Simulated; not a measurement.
KH, h-MgO type, relaxed with r2SCAN in a PAW code. It is hexagonal, P6_3/mmc (No. 194); a = 4.737 Å, c = 5.624 Å in the conventional setting, 27.32 Å³ an atom. K has 5 H at 2.73–2.81 Å; H has 5 K at 2.73–2.81 Å.

The axes x, y and z are those of this cell:
```
CELL_PARAMETERS angstrom
4.73699 0.00000 0.00000
-2.36850 4.10236 0.00000
0.00000 0.00000 5.62355
ATOMIC_POSITIONS crystal
K 0.33333 0.66667 0.25000
K 0.66667 0.33333 0.75000
H 0.66667 0.33333 0.25000
H 0.33333 0.66667 0.75000
```

Unstrained: With PBE the valence top lies at H and the conduction bottom at M, 3.489 eV higher; the smallest vertical gap, at k = (1/2, 0, 0.300), is 3.595 eV. The r2SCAN gap is indirect, 3.719 eV (H to M), below the direct gap of 3.862 eV at k = (0, -1/2, 1/4). The HSE06 gap is indirect, 4.456 eV (H to M), below the direct gap of 4.577 eV at k = (1/2, 0, 0.300). Meshes: PBE 6×6×4, r2SCAN 6×6×4, HSE06 6×6×4. Strains are changes of length per length. After each strain the atoms were relaxed again with r2SCAN within the symmetry that the strain leaves, so tilts or polar shifts that break it weren't tested; points keep the names that they have in the unstrained zone. The cell comes from a prototype generator: it can be a known phase or a hypothetical one. Spin polarisation is off.

Task: Apply isotropic -3.34 % on every length. How far does the gap move, against the unstrained cell?

Result: PBE: the gap goes from 3.489 to 3.490 eV (+0.001 eV). r2SCAN: the gap goes from 3.719 to 3.709 eV (-0.010 eV). HSE06: the gap goes from 4.456 to 4.488 eV (+0.032 eV). The r2SCAN energy rises by 11.0 meV an atom.

Task: Estimate what uniaxial +1.03 % along x, other directions held does to the gap.

Result: PBE: the gap goes from 3.489 to 3.480 eV (-0.009 eV). r2SCAN: the gap goes from 3.719 to 3.711 eV (-0.008 eV). HSE06: the gap goes from 4.456 to 4.444 eV (-0.012 eV). The r2SCAN energy rises by 0.1 meV an atom.

Coordinates of k points refer to the reciprocal vectors of the primitive cell of the runs.

The meshes of the hybrids are coarse, so their gaps aren't converged to the digits shown.

Cost: 12 timed runs behind this (inputs of 4 atoms) took 1.3 s to 6.4 min of wall time each (median 24 s), on 2 to 4 threads of Arm Neoverse N1 (where recorded). Of these: PBE single point (2 runs), 1.3 to 2.1 s each on 4 threads; r2SCAN single point (3 runs), 3.2 to 13 s each on 2 to 4 threads; PBE band structure, 9.7 s on 2 threads; r2SCAN relaxation, 36 s on 2 threads; PBE relaxation, 71 s on 2 threads; HSE06 single point (3 runs), 69 s to 6.4 min each on 2 to 4 threads. This isn't a like-for-like benchmark. Some hosts were shared with other jobs. The program was a development build.
